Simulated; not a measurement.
Theory: DFT PBE, scalar-relativistic, plane waves, PAW. Settings: cutoff 420 eV, Γ-centred meshes spaced at most about 0.3 Å⁻¹, and about 0.25 Å⁻¹ or finer for metals (2π included), Gaussian smearing. No spin polarisation.

Temperature and zero-point effects are left out.

Question: Which of these relaxed structures of ScAs5 is the lowest in energy?
A.

```cif
data_structure
_symmetry_space_group_name_H-M 'P6/mmm'
_symmetry_Int_Tables_number 191
_cell_length_a 5.3570
_cell_length_b 5.3570
_cell_length_c 5.1071
_cell_angle_alpha 90.000
_cell_angle_beta 90.000
_cell_angle_gamma 120.000
_cell_volume 126.93
loop_
_atom_site_label
_atom_site_type_symbol
_atom_site_symmetry_multiplicity
_atom_site_Wyckoff_symbol
_atom_site_fract_x
_atom_site_fract_y
_atom_site_fract_z
_atom_site_occupancy
Sc1 Sc 1 a 0.00000 0.00000 0.00000 1
As1 As 3 g 0.00000 0.50000 0.50000 1
As2 As 2 c 0.33333 0.66667 0.00000 1
```

B.

```cif
data_structure
_symmetry_space_group_name_H-M 'R-3m:H'
_symmetry_Int_Tables_number 166
_cell_length_a 8.0138
_cell_length_b 8.0138
_cell_length_c 8.1076
_cell_angle_alpha 90.000
_cell_angle_beta 90.000
_cell_angle_gamma 120.000
_cell_volume 450.92
loop_
_atom_site_label
_atom_site_type_symbol
_atom_site_symmetry_multiplicity
_atom_site_Wyckoff_symbol
_atom_site_fract_x
_atom_site_fract_y
_atom_site_fract_z
_atom_site_occupancy
Sc1 Sc 3 b 0.00000 0.00000 0.50000 1
As1 As 6 c 0.00000 0.00000 0.15513 1
As2 As 9 e 0.16667 0.83333 0.33333 1
```

Answer: B. The other, A, lies 82 meV/atom higher. Forms: B R-3m; A CaCu5 type, P6/mmm. Counting As atoms around Sc (those within 1.25 times the shortest such distance or 1.15 times the sum of covalent radii, 1.27 where that leaves under three; a plus sign parts nearer from farther groups): B has Sc 8; A has Sc 6+12. B holds As–As pairs (shortest 2.52 Å); in A the shortest As–As distance is 2.68 Å, near bonding range too. Both come from invented guesses. The lowest form computed isn't among them: it has space group P-6m2 (No. 187), 21.2 Å³/atom and lies 187 meV/atom below the best shown. Even the lowest of the cells shown lies +0.11 eV/atom against the elements.

Cells relaxed within their symmetry can be saddle points. Some structure types and database cells were kept out of the candidates from the start, so a known form may be missing.
